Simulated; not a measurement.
# AlIn₂N₃ and its competing phases

Computed with DFT PBE, scalar-relativistic, plane waves, PAW. All cells share a 420 eV cutoff and Γ-centred k meshes spaced at most about 0.3 Å⁻¹ (2π included). No spin polarisation.

The zero of energy is the elements' standard structures at the same level (N₂ as a molecule); no fitted shifts are applied.

Temperature and zero-point effects are left out.

The competitors are the elements and 5 reference phases of this chemical system (from databases or known types: Al2InN3, AlIn2N3, AlInN2, AlN, InN), relaxed at the same level; other known phases may be missing.

The candidate was reached from: a relaxed cell, shaken at random and relaxed again.

```
Al In N
1.0
    -1.69572    5.12842    2.41904
     1.69572   -5.12842    2.41904
     1.69572    5.12842   -2.41904
Al In N
1 2 3
Cartesian
  0.0000 0.0000 4.2432
  1.6957 1.6729 1.8230
  1.6957 -1.6729 1.8230
  0.0000 5.1284 0.8298
  0.0000 1.5626 0.4830
  0.0000 8.6942 0.4830
```

**Question.** Into what would it decompose?

**Answer.** Its formation energy is -0.326 eV/atom. The lowest competing mixture at this composition is this:

```csv
phase,space group,source,share of atoms,ΔE_f (eV/atom)
In,-,element,0.3333,-0.0017
N₂ gas,-,element,0.3333,0.000
AlN,P6_3mc (No. 186),COD,0.3333,-1.368
```

The lowest database cell of In (-0.0017) lies slightly below the reference, hence the non-zero entry.

The mixture lies at -0.457 eV/atom, and the candidate lies 131 meV/atom above it (130 meV/atom from unrounded values). The candidate matches no cell in the subsets of the Crystallography Open Database and the Materials Project at hand. At finite temperature the entropy of the gas favours decomposition further.
